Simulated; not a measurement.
An unnamed-code input:

```yaml
crystal:
  lattice:
    - [-1.9928650586, 1.9928650586, 1.9928650586]
    - [1.9928650586, -1.9928650586, 1.9928650586]
    - [1.9928650586, 1.9928650586, -1.9928650586]
  atoms:
    - { symbol: Bi, position: [0.0, 0.0, 0.0] }
hamiltonian:
  xc: hse06
  pseudopotentials:
    kind: paw
    paw:
      Bi: "pseudopotentials/Bi.paw"
basis:
  ecutwfc: 420
  fft_grid_basis: typed
kpoints:
  mp_grid: { grid: [6, 6, 6], shift: [0, 0, 0] }
magnetization:
  spin_polarized: false
scf:
  occupations: { method: fermi_dirac, width: 0.1 }
```

Terminal output

```
Engine: dft, aarch64-unknown-linux-gnu
Pseudopotentials: kind: paw
Pseudopotential: Bi, paw, valence charge 15, recommended cutoff 420 eV (normal) 
Functional definition: HSE06
  parameter a = 0.25
  parameter omega = 0.11/bohr
  exchange = pbe_x - a*pbe_x_sr(omega) + a*exact_x_sr(omega)
  correlation = pbe_c
Crystal: 1 atoms, lattice volume = 31.659 Å³
Basis set: ecut = 420 eV, 627 PW (Γ)
Bands: 12, of which v1, the nominal top of the filled ones, is band 8 counted from 1 (7 counted from 0)
Symmetry: 48 space group operations
Space group: Im-3m (ITA 229), of the structure as read, at distance tolerance 3.2e-5 Å
k-points: 16 of 216
Non-local potential: Bi, projectors of the file, l = 0: 2, l = 1: 2, l = 2: 2, l = 3: 2
PAW form: soft (Blöchl's): semilocal exchange-correlation on the pseudo side does not see the compensation charge
PAW frozen core: Bi, regenerated for the run's functional, and the local potential with it (the file was generated under x = pbe(κ = 0.804, μ = 0.2195149727645171), c = pbe(β = 0.06672455060314922))
PAW one-centre angular grid: Bi, 590 points (default); XC on 64 Gauss nodes
Initial density: superposition of atomic densities (neutral atoms: chi_scale 0, normalization atom), corrected by the library's trained network
Initial wavefunctions: pseudopotential atomic-orbital guess
Functional: x = pbe(κ = 0.804, μ = 0.2195149727645171), c = pbe(β = 0.06672455060314922), warm-up for x = pbe(κ = 0.804, μ = 0.2195149727645171) + 0.25 (exact − pbe) at short range (hse, ω = 0.20786987370883472 Å⁻¹), c = pbe(β = 0.06672455060314922); HSE06 as pw.x's `hse` composes it (authors' and Libxc's form: `xc: wpbeh`)
SCF iter   1: F=—  HF=-12396.422361 eV  |F-HF|=—  |Δ(HF+E_count)|=         —  Δρ=6.76e-4  dr2=9.90e-5  ethr=1.77e-3  ⟨swp⟩=11.2  Hψ=1006  notcnv=0
iter 2 solved again at ethr=5.62e-8 eV; its pass at ethr=6.60e-7 eV (dr2=8.43e-6 eV) is discarded
SCF iter   2: F=—  HF=-12396.422928 eV  |F-HF|=—  |Δ(HF+E_count)|=   5.66e-4  Δρ=2.87e-4  dr2=8.50e-6  ethr=5.62e-8  ⟨swp⟩=2.2  Hψ=922  notcnv=0  defer=1
SCF iter   3: F=—  HF=-12396.422956 eV  |F-HF|=—  |Δ(HF+E_count)|=   2.89e-5  Δρ=1.06e-4  dr2=1.04e-6  ethr=5.62e-8  ⟨swp⟩=3.0  Hψ=356  notcnv=0
SCF iter   4: F=—  HF=-12396.422961 eV  |F-HF|=—  |Δ(HF+E_count)|=   4.70e-6  Δρ=8.35e-6  dr2=8.27e-9  ethr=6.92e-9  ⟨swp⟩=3.2  Hψ=405  notcnv=0
SCF iter   5: F=—  HF=-12396.422961 eV  |F-HF|=—  |Δ(HF+E_count)|=   5.10e-9  Δρ=2.22e-6  dr2=9.54e-10  ethr=5.51e-11  ⟨swp⟩=4.0  Hψ=467  notcnv=0
SCF iter   6: F=-12396.422961 eV  HF=-12396.422961 eV  |F-HF|=9.28e-11  |Δ(HF+E_count)|=  1.55e-10  Δρ=7.73e-7  dr2=1.09e-10  ethr=6.36e-12  ⟨swp⟩=3.0  Hψ=352  notcnv=0
SCF 1 converged in 6 iterations: F = -12396.422961 eV  dr2 = 1.09e-10
Initial density: handed on by an earlier stage of this run
Initial wavefunctions: those handed on with the density
Functional: x = pbe(κ = 0.804, μ = 0.2195149727645171) + 0.25 (exact − pbe) at short range (hse, ω = 0.20786987370883472 Å⁻¹), c = pbe(β = 0.06672455060314922); HSE06 as pw.x's `hse` composes it (authors' and Libxc's form: `xc: wpbeh`)
Exchange kernel: α = 0.2500, screened, ω = 0.2079 Å⁻¹, Wigner–Seitz truncation, v(0) = 1045.4301 eV·Å³, q-mesh 6×6×6, nearest image of the exchange supercell L = 20.71 Å, pair-density grid 15×15×15, without the augmentation charges, whose exchange is taken in its separable form by FFT convolution over the k-point mesh (sized by the pseudopotential files, 20×20×20 at the most), smooth part of the exact exchange by density-matrix convolution
Frozen-core exchange: fock
iter 1 solved again at ethr=1.96e-5 eV; its pass at ethr=1.00e-1 eV (dr2=2.94e-3 eV) is discarded
SCF iter   1: F=—  HF=-12400.114137 eV  |F-HF|=—  |Δ(HF+E_count)|=         —  Δρ=4.40e-3  dr2=3.30e-3  ethr=1.96e-5  ⟨swp⟩=4.6  Hψ=1031  notcnv=0
SCF iter   2: F=—  HF=-12400.113356 eV  |F-HF|=—  |Δ(HF+E_count)|=   7.81e-4  Δρ=1.52e-3  dr2=4.91e-4  ethr=1.96e-5  ⟨swp⟩=2.6  Hψ=325  notcnv=0
SCF iter   3: F=—  HF=-12400.115091 eV  |F-HF|=—  |Δ(HF+E_count)|=   1.74e-3  Δρ=7.41e-4  dr2=8.81e-5  ethr=2.49e-6  ⟨swp⟩=4.0  Hψ=460  notcnv=0
SCF iter   4: F=—  HF=-12400.115082 eV  |F-HF|=—  |Δ(HF+E_count)|=   9.97e-6  Δρ=1.02e-4  dr2=2.81e-6  ethr=5.64e-7  ⟨swp⟩=2.9  Hψ=331  notcnv=0
SCF iter   5: F=-12400.115097 eV  HF=-12400.115097 eV  |F-HF|=2.31e-8  |Δ(HF+E_count)|=   1.52e-5  Δρ=4.08e-5  dr2=2.83e-7  ethr=1.03e-8  ⟨swp⟩=4.2  Hψ=625  notcnv=0  defer=2
SCF 2 stopped early in 5 iterations: F = -12400.115097 eV  dr2 = 2.83e-7
hybrid outer 1: dexx = +1.837e-3 eV, tail = 6.90e-6 eV
Exchange kernel: α = 0.2500, screened, ω = 0.2079 Å⁻¹, Wigner–Seitz truncation, v(0) = 1045.4301 eV·Å³, q-mesh 6×6×6, nearest image of the exchange supercell L = 20.71 Å, pair-density grid 15×15×15, without the augmentation charges, whose exchange is taken in its separable form by FFT convolution over the k-point mesh (sized by the pseudopotential files, 20×20×20 at the most), smooth part of the exact exchange by density-matrix convolution
Frozen-core exchange: fock
SCF iter   1: F=—  HF=-12400.115019 eV  |F-HF|=—  |Δ(HF+E_count)|=         —  Δρ=1.50e-5  dr2=5.24e-8  ethr=2.30e-7  ⟨swp⟩=4.6  Hψ=471  notcnv=0
SCF iter   2: F=-12400.115020 eV  HF=-12400.115020 eV  |F-HF|=7.74e-9  |Δ(HF+E_count)|=   1.89e-7  Δρ=1.01e-5  dr2=1.64e-8  ethr=3.04e-10  ⟨swp⟩=4.6  Hψ=548  notcnv=0
SCF 3 converged in 2 iterations: F = -12400.115020 eV  dr2 = 1.64e-8
hybrid outer 2: dexx = +6.352e-8 eV, tail = 3.87e-8 eV, Δε = 1.81e-3 eV (about 1.75e-4 eV left of the loop's levels)
hybrid SCF converged: 2 outer / 7 inner (+6 warm-up), last move |dexx| = 6.35e-8 eV, tail = 3.87e-8 eV
Stability not checked: this state was not tested for a lower state beside it, because the functional holds exact exchange (a hybrid, or Hartree-Fock), whose exchange loop this test does not read (fock_operator; see scf.lower_state_search)
Free energy (F): -12400.115020 eV
Frozen-core exchange: fock
Harris-Foulkes:  -12400.115020 eV  (|F-HF|=7.74e-9)
Internal energy: -12400.081441 eV  (E = F + TS)
E sigma→0 (E₀):  -12400.098231 eV
Entropy (-TS):   -0.033578 eV (-33.578 meV/atom)
Fermi energy:    11.094601 eV
--- Per-component energies (eV) ---
  E_band       = -112.033355
  E_kinetic    = 300.396986
  E_local      = -1411.941620  (includes V_loc(G=0)·N_el)
  E_nonlocal   = 561.422738
  E_hartree    = 447.684216
  E_xc         = -121.299271
  E_vxc        = -114.884783  (∫ρ·V_xc dr)
  E_exx        = -34.752857  (= α·E_x^exact, valence–valence)
  E_paw        = -10662.612635  (= ΣΔE_a)
  E_vpaw       = -272.889895  (= ΣTr[D̂ρ^β])
  E_aug_tail   = -0.000437  (compensation charges beyond the density's cutoff)
  E_ewald      = -1479.130014
  E_core_change = 0.151452  (= ΣΔE_core)
  E_smearing   = -0.033578  (= −TS)
  E_closure    = -0.000000  (closes the sum)
  Σ components = -12400.115020   (vs F -12400.115020, Δ=1.82e-12)
--- Band table (eV; the first three rows and the last of 16) ---
  k-point 0: bands = ["-13.8167", "-13.8167", "-13.8167", "-13.6834", "-13.6834", "-3.4613", "16.9871", "16.9871", "16.9871", "21.0437"]
  k-point 1: bands = ["-13.8269", "-13.8011", "-13.7646", "-13.6944", "-13.6859", "-2.9077", "13.1002", "15.6378", "16.5297", "19.9317"]
  k-point 2: bands = ["-13.8474", "-13.7883", "-13.7006", "-13.6908", "-13.6585", "-1.3696", "8.2368", "13.8409", "15.6416", "18.2649"]
  k-point 15: bands = ["-13.8263", "-13.8263", "-13.6244", "-13.6244", "-13.6244", "2.3416", "9.3006", "9.3006", "9.3006", "15.1806"]
  guard bands above this table: 2 of the run's 12 bands. The solve was not asked for them (output.publish_guard_bands: true or output.eigenvalues: true publishes all)
```

Command:

```sh
dft run input.yaml --threads 4 --pin off --max-ram 8192MiB --backend cpu --events-out ev --progress --plain --runs-dir out
```

On 4 threads of Arm Neoverse V1 (shared host) this took about 3.9 s of wall time and 10 s of CPU time, with 0.82 GiB at the peak.
